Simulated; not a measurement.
**SrHfO3: the cell at several levels of theory**

An exercise on one series of results from a longer session: the logs are not shown, and one member is left open.

Program: an electronic-structure code. PAW datasets, plane waves, zero pressure. Note: simulated data, non-magnetic, for a generated structure that need not be the stable one.

## The system as given

This is the cell as the run starts from it, not yet at rest; its lengths are not the crystal's.

Space group Pm-3m (No. 221), cubic; conventional cell a = 4.603 Å, 19.50 Å³ an atom. Near Sr stand 12 O at 3.25 Å; near Hf stand 6 O at 2.30 Å; near O stand 2 Hf at 2.30 Å and 4 Sr at 3.25 Å.

As a file:

```cif
data_structure
_symmetry_space_group_name_H-M 'P 1'
_symmetry_Int_Tables_number 1
_cell_length_a 4.6029
_cell_length_b 4.6029
_cell_length_c 4.6029
_cell_angle_alpha 90.000
_cell_angle_beta 90.000
_cell_angle_gamma 90.000
_cell_volume 97.52
loop_
_atom_site_label
_atom_site_type_symbol
_atom_site_fract_x
_atom_site_fract_y
_atom_site_fract_z
_atom_site_occupancy
Sr1 Sr 0.00000 0.00000 0.00000 1
Hf1 Hf 0.50000 0.50000 0.50000 1
O1 O 0.50000 0.50000 0.00000 1
O2 O 0.50000 0.00000 0.50000 1
O3 O 0.00000 0.50000 0.50000 1
```

Set-up of the first run:

input.yaml reads:

```yaml
crystal:
  lattice:
    - [4.60287892, 0.0, 0.0]
    - [0.0, 4.60287892, 0.0]
    - [0.0, 0.0, 4.60287892]
  atoms:
    - { symbol: Sr, position: [0.0, 0.0, 0.0] }
    - { symbol: Hf, position: [0.5, 0.5, 0.5] }
    - { symbol: O, position: [0.5, 0.5, 0.0] }
    - { symbol: O, position: [0.5, 0.0, 0.5] }
    - { symbol: O, position: [0.0, 0.5, 0.5] }
kpoints:
  mp_grid: { grid: [6, 6, 6] }
hamiltonian:
  xc: pbe
scf:
  occupations: { method: fermi_dirac, width: 0.02 }
relax:
  f_tol: 0.005
  cell: {}
```

Started as:

```console
$ dft run input.yaml --threads 2 --pin off --max-ram 20275MiB --backend cpu --events-out ev --progress --plain --runs-dir out
```

Steps of the session up to this table: Relaxing with PBE; Relaxing with r2SCAN; PBEsol: cell and atoms; LDA: cell and atoms.

One of the session's tables, all rows but one given; the rest of the session is left out.

```
 level  a (Å)  volume (Å³/atom)
   PBE  4.150            14.298
r2SCAN      ?                 ?
PBEsol  4.106            13.843
   LDA  4.068            13.466
```

Estimate the missing values for r2SCAN.

**Answer.** a (Å): 4.118; volume (Å³/atom): 13.967. In the column «a (Å)» it lies between PBEsol (4.106) and PBE (4.150).

From the start to the first minimum the volume moved by -26.7 %. LDA gives the smallest cell and PBE the largest; they differ by 6.2 % in volume, a mean of 2.0 % in length.

Wall-clock times with 5 atoms in the input: LDA relaxation, 5.7 s; PBEsol relaxation, 7.6 s; PBE relaxation, 9.1 s; r2SCAN relaxation, 9.8 s. They ran on 2 threads of AMD EPYC 7R13 (Zen 3). This isn't a like-for-like benchmark. The hosts were shared, so the times are rough. The program was a development build.
